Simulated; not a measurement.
Below is a relaxed structure of C. The cell was found from a structure generator's guess, not taken from experiment.

These are results of DFT PBE, scalar-relativistic, plane waves, PAW, not measurements. Cutoff 420 eV, Γ-centred mesh, Gaussian smearing, no spin polarisation.

```
C
1.0
     1.50877   -3.59100    0.00000
     1.50877    3.59100    0.00000
     0.00000    0.00000    2.58911
C
5
Direct
  0.50000 0.50000 0.00000
  0.30189 0.99543 0.23628
  0.69811 0.00457 0.23628
  0.00457 0.69811 0.76372
  0.99543 0.30189 0.76372
```

Energies count from the standard state of C at the same level.

(1) Find its symmetry and describe it.

(2) How far does it lie from the standard state of C?

(3) Is it a metal?

(4) From what recipe could a structure generator have reached it?

## Answers

(1) C222 (No. 21). Conventional cell: a = 3.018 Å, b = 7.182 Å, c = 2.589 Å. C on a site of symmetry 222 is surrounded by 4 C at 1.65 Å; C on a site of symmetry 1 has 2 C at 1.52 Å and 2 C at 1.63–1.65 Å.

(2) +0.988 eV/atom. So it is a metastable form at best.

(3) No, the gap on the 8×8×10 mesh is 3.32 eV.

(4) One such recipe: 4-connected net of one element (C222, No. 21). Other recipes can lead to the same cell.

The last run used an 8×8×10 mesh (in the run's order of axes) for its 5-atom cell and Gaussian smearing of 0.02 eV. Kohn–Sham gaps at this level usually fall short of measured ones. The reference form of C is held partly by dispersion forces, which this level lacks. Symmetry constrained the relaxation, so the result can be a saddle point. Another cell of C relaxed alike, in P6/mmm, lies 0.99 eV/atom lower, so this cell isn't the stable form at this level.

Wall time of the runs, where recorded: PBE single point (5 atoms), 1.5 s; PBE cell relaxation (3 runs, 2 to 5 atoms), 12 to 18 s each. They ran on one thread of Arm Neoverse V1 or Intel Xeon Platinum 8488C (Sapphire Rapids). Launch command: `dft run input.yaml --threads 1 --pin off --max-ram 2560MiB --backend cpu --events-out ev --progress --plain --runs-dir out`. This isn't a like-for-like benchmark. The hosts were shared, so the times are rough. The program was a development build.
